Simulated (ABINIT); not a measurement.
# NbW (Fm-3m) in ABINIT: convergence with pawecutdg

Aim: find how far pawecutdg must go before the results for NbW settle, at PBE. This setting moves, with any that are tied to it; all else stays.

Everything below comes from runs of ABINIT 10.8.3 (patched build). Logs are shortened: lines on timing, memory, paths and dates and some standing lists are left out, and cuts for length are marked. The log counts tension as positive stress, the text compression.

**1. Starting point**

Symmetry: Fm-3m, No. 225, cubic system. The conventional cell has a = 5.359 Å, b = 5.359 Å, c = 5.359 Å, α = 90.00°, β = 90.00°, γ = 90.00°. Nb (site symmetry m-3m) has 6 W at 2.68 Å as nearest neighbours. W (site symmetry m-3m) has 6 Nb at 2.68 Å as nearest neighbours.

The cell was built by a generator and needn't be a form met in nature.

**2. With pawecutdg 16.5**

Input file run.abi:

```
# Pseudopotentials
pp_dirpath "./"
pseudos "Nb.GGA_PBE-JTH.xml, W.GGA_PBE-JTH.xml"

# Structure
acell 3.7891589662 3.7891589662 3.7891589662 Angstrom
rprim
     0.0000000000     0.7071067812     0.7071067812
     0.7071067812     0.0000000000     0.7071067812
     0.7071067812     0.7071067812     0.0000000000
ntypat 2
znucl 41 74
natom 2
typat 1 2
xred
     0.0000000000     0.0000000000     0.0000000000
     0.5000000000     0.5000000000     0.5000000000

# Plane-wave basis
ecut 16.0
pawecutdg 16.5
pawxcdev 0

# k points
kptopt 1
ngkpt 9 9 9
nshiftk 1
shiftk 0.0 0.0 0.0

# Exchange and correlation
ixc 11

# Bands and occupations
nband 18
occopt 6
tsmear 0.1 eV

# SCF cycle
nstep 100
tolvrs 1.0e-9

# Output
iomode 3
prtwf 0
prtden 0
prteig 0
prtebands 0
```

Potentials or basis: JTH PAW PBE v2.0.

Command:

```console
abinit run.abi > log 2>&1
```

run.abo:

```text
.Version 10.8.3 of ABINIT
 Symmetries : space group Fm -3 m (#225); Bravais cF (face-center cubic)
================================================================================
 Values of the parameters that define the memory need of the present run
     intxc =       0    ionmov =       0      iscf =      17    lmnmax =      18
     lnmax =       6     mgfft =      27  mpssoang =       3    mqgrid =    3001
     natom =       2  nloc_mem =       2    nspden =       1   nspinor =       1
    nsppol =       1      nsym =      48    n1xccc =       1    ntypat =       2
    occopt =       6   xclevel =       2
       mpw =         809          nfft =       19683          nkpt =          35
 PAW method is used; the additional fine FFT grid is defined by:
   mgfftf=        30    nfftf =     27000
================================================================================
================================================================================

--------------------------------------------------------------------------------
------------- Echo of variables that govern the present computation ------------
--------------------------------------------------------------------------------
 -outvars: echo values of preprocessed input variables --------
            acell      7.1604726936E+00  7.1604726936E+00  7.1604726936E+00 Bohr
              amu      9.29063800E+01  1.83850000E+02
             ecut      1.60000000E+01 Hartree
              ixc          11
         kptrlatt        9    0    0      0    9    0      0    0    9
          kptrlen      6.44442542E+01
            natom           2
            nband          18
            ngfft          27      27      27
          ngfftdg          30      30      30
             nkpt          35
            nstep         100
             nsym          48
           ntypat           2
           occopt           6
        pawecutdg      1.65000000E+01 Hartree
         pawxcdev           0
           prtden           0
        prtebands           0
           prteig           0
            prtwf           0
            rprim      0.0000000000E+00  7.0710678120E-01  7.0710678120E-01
                       7.0710678120E-01  0.0000000000E+00  7.0710678120E-01
                       7.0710678120E-01  7.0710678120E-01  0.0000000000E+00
          spgroup         225
           tolvrs      1.00000000E-09
           tsmear      3.67493222E-03 Hartree
            typat      1  2
           useylm           1
           xangst      0.0000000000E+00  0.0000000000E+00  0.0000000000E+00
                       2.6793400000E+00  2.6793400000E+00  2.6793400000E+00
            xcart      0.0000000000E+00  0.0000000000E+00  0.0000000000E+00
                       5.0632187983E+00  5.0632187983E+00  5.0632187983E+00
             xred      0.0000000000E+00  0.0000000000E+00  0.0000000000E+00
                       5.0000000000E-01  5.0000000000E-01  5.0000000000E-01
            znucl       41.00000   74.00000

================================================================================

 chkinp: Checking input parameters for consistency.
[... 128 lines left out ...]
       0.000000000000      0.000000000000      0.000000000000
       0.500000000000      0.500000000000      0.500000000000
 rms dE/dt=  0.0000E+00; max dE/dt=  0.0000E+00; dE/dt below (all hartree)
    1       0.000000000000      0.000000000000      0.000000000000
    2       0.000000000000      0.000000000000      0.000000000000

 cartesian coordinates (angstrom) at end:
    1      0.00000000000000     0.00000000000000     0.00000000000000
    2      2.67934000004480     2.67934000004480     2.67934000004480

 cartesian forces (hartree/bohr) at end:
    1     -0.00000000000000    -0.00000000000000    -0.00000000000000
    2     -0.00000000000000    -0.00000000000000    -0.00000000000000
 frms,max,avg= 0.0000000E+00 0.0000000E+00   0.000E+00  0.000E+00  0.000E+00 h/b

 cartesian forces (eV/Angstrom) at end:
    1     -0.00000000000000    -0.00000000000000    -0.00000000000000
    2     -0.00000000000000    -0.00000000000000    -0.00000000000000
 frms,max,avg= 0.0000000E+00 0.0000000E+00   0.000E+00  0.000E+00  0.000E+00 e/A
 length scales=  7.160472693646  7.160472693646  7.160472693646 bohr
              =  3.789158966200  3.789158966200  3.789158966200 angstroms
 Fermi (or HOMO) energy (hartree) =   0.37173   Average Vxc (hartree)=  -0.44354
 Eigenvalues (hartree) for nkpt=  35  k points:
 kpt#   1, nband= 18, wtk=  0.00137, kpt=  0.0000  0.0000  0.0000 (reduced coord)
  -2.33675   -1.63364   -1.02266   -1.02266   -1.02266   -0.75318   -0.75318   -0.75318
   0.11565    0.24488    0.24488    0.25890    0.25890    0.25890    0.55382    0.55382
   0.55382    0.64708
      occupation numbers for kpt#   1
   2.00000    2.00000    2.00000    2.00000    2.00000    2.00000    2.00000    2.00000
   2.00000    2.00000    2.00000    2.00000    2.00000    2.00000    0.00000    0.00000
   0.00000    0.00000
 prteigrs : prtvol=0 or 1, do not print more k-points.

--- !EnergyTerms
iteration_state     : {dtset: 1, }
comment             : Components of total free energy in Hartree
kinetic             :  2.00827426133037E+01
hartree             :  2.25045709520789E+01
xc                  : -1.42202784567067E+01
Ewald energy        : -1.02214495838177E+02
psp_core            :  6.52444826211129E+00
local_psp           : -7.70878052937314E+01
PAW spherical_terms :  1.79346633133133E+01
internal            : -1.26476154447808E+02
'-kT*entropy'       : -1.30337203562502E-05
total_energy        : -1.26476167481529E+02
total_energy_eV     : -3.44159184425126E+03
...

--- !EnergyTermsDC
iteration_state     : {dtset: 1, }
comment             : '"Double-counting" decomposition of free energy'
band_energy         : -1.54704813206798E+01
Ewald energy        : -1.02214495838177E+02
psp_core            :  6.52444826211129E+00
xc_dc               : -2.47682213812288E+01
PAW spherical_terms :  9.45259272107022E+00
internal            : -1.26476157556904E+02
'-kT*entropy'       : -1.30337203562502E-05
total_energy_dc     : -1.26476170590625E+02
total_energy_dc_eV  : -3.44159192885407E+03
...

--- !EnergyTermsWithPAWCore
iteration_state     : {dtset: 1, }
comment             : 'Components of total free energy, including PAW core contributions'
Total energy        : -1.99628300888748E+04
Total energy DC     : -1.99628300919839E+04
Total energy (eV)   : -5.43216280111262E+05
Total energy DC (eV): -5.43216280195865E+05
...

 Cartesian components of stress tensor (hartree/bohr^3)
  sigma(1 1)=  2.75304222E-05  sigma(3 2)=  0.00000000E+00
  sigma(2 2)=  2.75304222E-05  sigma(3 1)=  0.00000000E+00
  sigma(3 3)=  2.75304222E-05  sigma(2 1)=  0.00000000E+00

-Cartesian components of stress tensor (GPa)         [Pressure= -8.0997E-01 GPa]
- sigma(1 1)=  8.09972986E-01  sigma(3 2)=  0.00000000E+00
- sigma(2 2)=  8.09972986E-01  sigma(3 1)=  0.00000000E+00
- sigma(3 3)=  8.09972986E-01  sigma(2 1)=  0.00000000E+00

== END DATASET(S) ==============================================================
================================================================================

 -outvars: echo values of variables after computation  --------
            acell      7.1604726936E+00  7.1604726936E+00  7.1604726936E+00 Bohr
           etotal     -1.2647617059E+02
            fcart     -0.0000000000E+00 -0.0000000000E+00 -0.0000000000E+00
                      -0.0000000000E+00 -0.0000000000E+00 -0.0000000000E+00
            rprim      0.0000000000E+00  7.0710678120E-01  7.0710678120E-01
                       7.0710678120E-01  0.0000000000E+00  7.0710678120E-01
                       7.0710678120E-01  7.0710678120E-01  0.0000000000E+00
           strten      2.7530422216E-05  2.7530422216E-05  2.7530422216E-05
                       0.0000000000E+00  0.0000000000E+00  0.0000000000E+00
           xangst      0.0000000000E+00  0.0000000000E+00  0.0000000000E+00
                       2.6793400000E+00  2.6793400000E+00  2.6793400000E+00
             xred      0.0000000000E+00  0.0000000000E+00  0.0000000000E+00
                       5.0000000000E-01  5.0000000000E-01  5.0000000000E-01
 Calculation completed.
```

Wall time 21 s (1 thread of Arm Neoverse V1, shared host); peak memory 0.1 GiB.

Results:

- Free energy: -3441.5919 eV
- Pressure: -0.8 GPa
- Band gap on the k mesh: none (metal or under the smearing width)
- Valence electrons inside the program's atomic spheres: Nb 10.23; W 11.73

**3. With pawecutdg 19.2**

run.abi: that of step 2 with these lines changed.

```diff
@@ -20,3 +20,3 @@
 ecut 16.0
-pawecutdg 16.5
+pawecutdg 19.2
 pawxcdev 0
```

Potentials or basis: JTH PAW PBE v2.0.

Command:

```console
abinit run.abi > log 2>&1
```

Run time: 21 s. Hardware: 1 thread of Arm Neoverse V1, shared host; peak memory 0.1 GiB.

It converged, with:

| Quantity | Value |
| --- | --- |
| Free energy | -3441.5902 eV |
| Pressure | -0.5 GPa |
| Band gap on the k mesh | none (metal or under the smearing width) |
| Valence electrons inside the program's atomic spheres | Nb 10.23; W 11.73 |

**4. With pawecutdg 24**

run.abi: that of step 3 with these lines changed.

```diff
@@ -20,3 +20,3 @@
 ecut 16.0
-pawecutdg 19.2
+pawecutdg 24.0
 pawxcdev 0
```

Command:

```console
abinit run.abi > log 2>&1
```

It took 21 s on 1 thread of Arm Neoverse V1, shared host; peak memory 0.1 GiB.

The run converged. Its results:

```
Free energy                                           : -3441.5876 eV
Pressure                                              : -0.8 GPa
Band gap on the k mesh                                : none (metal or under the smearing width)
Valence electrons inside the program's atomic spheres : Nb 10.23; W 11.73
```

**5. With pawecutdg 28.8**

run.abi: that of step 4 with these lines changed.

```diff
@@ -20,3 +20,3 @@
 ecut 16.0
-pawecutdg 24.0
+pawecutdg 28.8
 pawxcdev 0
```

Command:

```console
abinit run.abi > log 2>&1
```

Wall time 23 s (1 thread of Arm Neoverse V1, shared host); peak memory 0.11 GiB.

Results (log left out):

```
Free energy                                           : -3441.5878 eV
Pressure                                              : -0.7 GPa
Band gap on the k mesh                                : none (metal or under the smearing width)
Valence electrons inside the program's atomic spheres : Nb 10.24; W 11.76
```

**6. With pawecutdg 35.2**

run.abi: that of step 5 with these lines changed.

```diff
@@ -20,3 +20,3 @@
 ecut 16.0
-pawecutdg 28.8
+pawecutdg 35.2
 pawxcdev 0
```

Potentials or basis: JTH PAW PBE v2.0.

Command:

```console
abinit run.abi > log 2>&1
```

Wall time 23 s (1 thread of Arm Neoverse V1, shared host); peak memory 0.11 GiB.

The run converged. Its results:

```
Free energy                                           : -3441.5882 eV
Pressure                                              : -0.7 GPa
Band gap on the k mesh                                : none (metal or under the smearing width)
Valence electrons inside the program's atomic spheres : Nb 10.24; W 11.75
```

**7. With pawecutdg 43.2**

run.abi: that of step 6 with these lines changed.

```diff
@@ -20,3 +20,3 @@
 ecut 16.0
-pawecutdg 35.2
+pawecutdg 43.2
 pawxcdev 0
```

Command:

```console
abinit run.abi > log 2>&1
```

Run time: 23 s. Hardware: 1 thread of Arm Neoverse V1, shared host; peak memory 0.12 GiB.

Results (log left out):

```yaml
Free_energy: -3441.5874 eV
Pressure: -0.7 GPa
Band_gap_on_the_k_mesh: none (metal or under the smearing width)
Valence_electrons_inside_the_program's_atomic_spheres: Nb 10.23; W 11.72
```

**8. With pawecutdg 52.8**

run.abi: that of step 7 with these lines changed.

```diff
@@ -20,3 +20,3 @@
 ecut 16.0
-pawecutdg 43.2
+pawecutdg 52.8
 pawxcdev 0
```

Command:

```console
abinit run.abi > log 2>&1
```

Wall time 23 s (1 thread of Arm Neoverse V1, shared host); peak memory 0.12 GiB.

Results (log left out):

* Free energy: -3441.5876 eV
* Pressure: -0.7 GPa
* Band gap on the k mesh: none (metal or under the smearing width)
* Valence electrons inside the program's atomic spheres: Nb 10.23; W 11.73

**9. Summary**

```csv
pawecutdg,energy less the tightest run (meV/atom),pressure (GPa),SCF cycles,CPU time (s),peak memory (GiB)
16.5,-2.19,-0.81,12,21,0.1
19.2,-1.34,-0.55,12,21,0.1
24,-0.04,-0.80,12,21,0.1
28.8,-0.13,-0.66,13,23,0.11
35.2,-0.33,-0.74,13,23,0.11
43.2,0.09,-0.73,13,23,0.12
52.8,0.00,-0.71,13,23,0.12
```

Against the tightest run, the energy stays within 1 meV/atom from 24 on; the pressure stays within 0.1 GPa from 24 on. The tightest run that finished is the yardstick and may itself not be fully converged.
